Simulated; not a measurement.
## Fixed-moment energies of fluorite-structured PaO2

Level of theory: PBE+U, U_eff = 4.0 eV (Dudarev form) on Pa f, fully localised double counting, collinear spin, scalar-relativistic, 420 eV, PAW set soft_2, 6×6×6 mesh, Gaussian smearing of 0.05 eV; plane-wave PAW code unnamed.

```
Pa O
1.0
     0.00000    2.75250    2.75250
     2.75250    0.00000    2.75250
     2.75250    2.75250    0.00000
Pa O
1 2
Cartesian
  0.0000 0.0000 0.0000
  1.3762 1.3762 1.3762
  4.1287 4.1287 4.1287
```

The structure type is one reported for this compound, at the reported volume.

Cell and atoms stay fixed. The reference is a free state that was started with parallel moments (start: natural orbitals of the symmetric run filled by rank) and keeps them. It has a gap of 0.88 eV and a whole-number cell moment of 1 μB, as a collinear insulator must have; cell moment 1.00 μB, site moments in spheres Pa 0.81 μB, shell filling Pa 1↑ 0↓, 1.65 e. A natural orbital (eigenvector of a shell's occupation matrix) is counted as filled above 0.75 (0.9 in a metal) and as partly filled from 0.35 up to that; ↑ and ↓ are the spin channels. The formal moment from which the starts were built is 1 μB a cell. The total moment M = N↑ − N↓ was then locked, each spin with its own Fermi level. Locks at 70 % of the formal moment or more started from the reference's natural orbitals, filled by rank with the formal electron count; the others from atoms with scaled moments, and the lock at zero from atoms without moments.

```
M (μB/cell)  ΔE (meV/atom)  ΔE (eV/cell)  site moments (μB)                shell filling  E_F↑ − E_F↓ (eV)  flags
       0.00          289.6          0.87         under 0.05             Pa 0↑ 0↓, 1.61 e              0.00      –
       0.50          270.9          0.81            Pa 0.39             Pa 0↑ 0↓, 1.61 e             -0.28      –
       0.75           68.9          0.21            Pa 0.67  Pa 0↑(+1 partly) 0↓, 1.65 e             -1.84      –
```

ΔE counts from the reference.

Question: What does a lock at M = 0.90 μB give?

Answer: ΔE = 25.0 meV/atom (0.08 eV per cell), site moments Pa 0.76 μB, filling Pa 1↑ 0↓, 1.65 e.

Turning one electron's spin changes M by 2 μB. From the reference, going to 0.90 μB turns 0.05 electrons from spin up to down and costs 0.08 eV, or 1.50 eV per electron turned; going to 0.75 μB turns 0.13 electrons from spin up to down and costs 0.21 eV, or 1.65 eV per electron turned. In a gapped state the first turned electron must leave a filled band of one spin for an empty band of the other, so E(M) has a kink at the free moment. Where both spins are metallic, the slope dE/dM is half the difference of the two Fermi levels, -0.77 eV/μB at M = 0.90 μB. A straight line of that slope from the reference gives 0.77 × 0.10 = 0.077 eV, against 0.075 eV found, near that line and not at half of it as for a parabola: the mark of a kink.

At M = 0.00, 0.50 μB the count of filled and partly filled orbitals of each spin differs from the reference's, which may be the change of moment itself or a change of state.

At M = 0.75 μB the count differs too, but no natural occupation moves by as much as 0.2: one crosses a counting threshold, which lies higher in a metal.

Another start reached a free state with its large moments parallel 26.1 meV/atom below the reference (cell moment 1.00 μB, filling Pa 1↑ 0↓, 1.65 e), so the reference is metastable.

For M = 0.00 μB: With J = 0 the Hubbard energy is (U/2) Σ λ(1 − λ), a penalty on fractional natural occupations. The sums Σ λ(1 − λ) over the cell's shells are 0.66 for the reference and 1.36 for the locked state, which at U/2 = 2.00 eV give 1.32 and 2.72 eV per cell. Of the difference of 0.87 eV per cell, the Hubbard term gives 1.40 eV and all other terms -0.53 eV, so the Hubbard term alone decides the order: the other terms favour the locked state. The other terms are taken on each state's own density, so they aren't the result of a run without U.

Holding the site moments themselves (in spheres) instead: Pa1 0.85 μB lies at 1.8 meV/atom.

In the reference the fixed cell carries a pressure of 8.5 GPa (the cell is smaller than this level of theory would relax to); relaxing would change energies and could change the order of close states.

With one Pa ion in the cell, Pa moments can't oppose each other.

The points needn't share one orbital state, so they needn't lie on one smooth curve, and those on the reference's branch are metastable like it. For metallic states the mesh is coarse, so energy differences carry some meV/atom. Without spin–orbit coupling, which is strong for such heavy shells, the order of states can differ from the real one. U wasn't fitted or computed for this material, so the results show what this U gives and needn't match the real solid. Gaps are Kohn–Sham gaps over the k-mesh alone and may be smaller between its points. Site moments are integrated in small spheres and here fall short of the shell's N↑ − N↓.

Run times: 11 timed runs behind this (inputs of 3 atoms) took 1.3 to 78 s of wall time each (median 3.3 s), on 2 threads of Intel Xeon 6975P-C (Granite Rapids). Launch command: `dft run input.yaml --threads 2 --pin off --max-ram 3072MiB --backend cpu --events-out ev --progress --plain --runs-dir out`. The hosts were shared, so the times are rough. The program was a development build.
